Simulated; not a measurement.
All-electron LAPW under PBE, scalar-relativistic, energies extrapolated to zero smearing. Slabs are 1×1 cells cut from bulk crystals relaxed on PAW files, with atoms then relaxed, 16 to 20 Å of vacuum, a dipole correction, k spacings of 0.16 to 0.26 Å⁻¹ and smearing of 0.02 to 0.1 eV, without spin–orbit coupling or spin polarisation. The bulk type named needn't be the stable one, and no reconstruction is allowed.

Q: Order these slabs by surface energy, lowest first.
A. fcc Si (211), 1 layer
B. fcc Si (111), 5 layers
C. diamond Si (211), 2 layers
D. bcc Si (211), 6 layers

A: D (0.03 J/m²), B (0.54 J/m²), A (0.91 J/m²), C (1.42 J/m²).

Timing: 11 timed runs behind this took 5.1 s to 2.1 min of wall time each (median 62 s), on 1 to 2 threads of Arm Neoverse V1 or Intel Xeon Platinum 8488C (Sapphire Rapids). Shared hosts; development build.
